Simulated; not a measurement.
## CuO: the change of pressure with volume scale

Periodic Kohn-Sham DFT of a crystal at fixed atoms, scaled to volume_scale times the given cell; pressure positive in compression, energy less spherical unpolarised free atoms, largest_vzz the field gradient of largest size among the nuclei. The results are calculated, by an electronic-structure code.

The cell before it is scaled or strained (space group F-43m, No. 216):
```
cell vectors (Å)
   0.0000     2.2618     2.2618
   2.2618     0.0000     2.2618
   2.2618     2.2618     0.0000
atoms (fractions of the cell vectors)
Cu  0.00000  0.00000  0.00000
O   0.25000  0.25000  0.25000
```

Settings of every row: method frozen-core PAW; functional PBE; relativity scalar; k mesh 16x16x16; filling fermi-dirac; smearing width 0.05 eV; wave cutoff 420 eV; paw set soft_2.

Atom start moment: 0 on all atoms.

Limits: the cell comes from a prototype or a list of computed structures and needn't be the stable phase.

| row | volume scale | V (Å³/atom) | pressure (GPa) |
| --- | --- | --- | --- |
| 1 | 0.9405 | 10.882 | 9.747 |
| 2 | 0.97 | 11.224 | 4.509 |
| 3 | 1 | 11.571 | 0.014 |
| 4 | 1.03 | 11.918 | ? |
| 5 | 1.06 | 12.265 | -6.96 |

Question: what pressure should row 4 give?

Worked fit of pressure. Take u = (V_r/V)^(2/3) − 1 with V_r = 11.398 Å³ an atom, which is twice the finite (Eulerian) strain; such expansions in the strain, on which the Birch-Murnaghan equation of state is built, carry the rest volume and the bulk modulus. The shown rows have u = 0.03137, 0.01031, -0.00999, -0.0477. Least squares give pressure = 2.1607 + 221.704 × u + 639.64 × u² GPa; a straight line predicts inner rows, each left out in turn, worse (root mean square 0.63 against 0.011 GPa). The rows lie off it by 0.002, -0.005, 0.004, -0.001 (root mean square 0.0034 GPa). The pressure vanishes at u = -0.0100, or V = 11.57 Å³ an atom, and there the bulk modulus at fixed shape and fractions is B = −V dP/dV = (2/3)(1 + u) dP/du = 138 GPa. The withheld row has u = -0.0293, so the fit gives 2.1607 + 221.704 × (-0.0293) + 639.64 × (-0.0293)² = -3.786 GPa.

The calculation gave -3.773 GPa. The fit lies 0.013 GPa (0.078 % of the column's range) below it; its largest miss of a shown row is 0.005 GPa.

Run times: 5 timed runs behind this (inputs of 2 atoms) needed 4.9 to 22 s of wall time each (median 5.8 s), on one thread of AMD EPYC 7R43 (Zen 3). Launch command: `dft run input.yaml --threads 1 --pin off --max-ram 2048MiB --backend cpu --events-out ev --progress --plain --runs-dir out`. The hosts were shared with other jobs. The program was a development build.
